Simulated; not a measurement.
# RaCl2 (MoSi2 type): a single-point run

Aim: a sound single-point run of RaCl2 (MoSi2 type). The structure is shown as the input types it.

Computed with an electronic-structure code (DFT PBE, scalar-relativistic, plane waves, PAW, unless a step's input says otherwise).

2 further runs of the same task are left out: 2 that didn't finish.

## 1. The starting structure

Symmetry: I4/mmm, No. 139, tetragonal system. Conventional cell: a = 4.293 Å, b = 4.293 Å, c = 9.878 Å, α = 90.00°, β = 90.00°, γ = 90.00°. Around Ra (site symmetry 4/mmm) lie 10 Cl at 3.37 to 3.42 Å. Cl (site symmetry 4mm) is surrounded by 5 Cl at 3.13 to 3.53 Å and 5 Ra at 3.37 to 3.42 Å.

As a file:

```cif
data_structure
_symmetry_space_group_name_H-M 'P 1'
_symmetry_Int_Tables_number 1
_cell_length_a 5.7972
_cell_length_b 5.7972
_cell_length_c 5.7972
_cell_angle_alpha 136.538
_cell_angle_beta 136.538
_cell_angle_gamma 63.150
_cell_volume 91.02
loop_
_atom_site_label
_atom_site_type_symbol
_atom_site_fract_x
_atom_site_fract_y
_atom_site_fract_z
_atom_site_occupancy
Ra1 Ra 0.00000 0.00000 0.00000 1
Cl1 Cl 0.34154 0.34154 0.00000 1
Cl2 Cl 0.65846 0.65846 0.00000 1
```

## 2. Input and run

The input, input.yaml:

```yaml
crystal:
  lattice:
    - [-2.1464180606, 2.1464180606, 4.9389924633]
    - [2.1464180606, -2.1464180606, 4.9389924633]
    - [2.1464180606, 2.1464180606, -4.9389924633]
  atoms:
    - { symbol: Ra, position: [0.0, 0.0, 0.0] }
    - { symbol: Cl, position: [0.3415389999, 0.3415389999, 0.0] }
    - { symbol: Cl, position: [0.6584610001, 0.6584610001, 0.0] }
basis:
  ecutwfc: 600
  ecutrho_ratio: 5
kpoints:
  mp_grid: { grid: [8, 8, 8] }
hamiltonian:
  xc: pbe
scf:
  occupations: { method: fixed }
  max_iter: 100
output:
  forces: true
  stress: true
```

Launch:

```sh
dft run input.yaml --threads 2 --pin off --max-ram 3072MiB --backend cpu --events-out ev --progress --plain --runs-dir out
```

**Question.** How will this run end, and is anything wrong with its input?

The run converged and reported no error. Convergence says nothing about whether the input makes sense.

Fixed occupations are right only where a gap separates filled from empty bands at every k-point. This system has one (3.32 eV on the mesh), so they are sound here.

The occupations need no remedy; a run with other occupations serves as a check.

Run times: of two timed runs behind this (inputs of 3 atoms), the shorter took 5.3 s of wall time and the longer 33 s, on 2 threads of Arm Neoverse V1. Of these: PBE single point, 33 s. The hosts were shared with other jobs. The program was a development build.
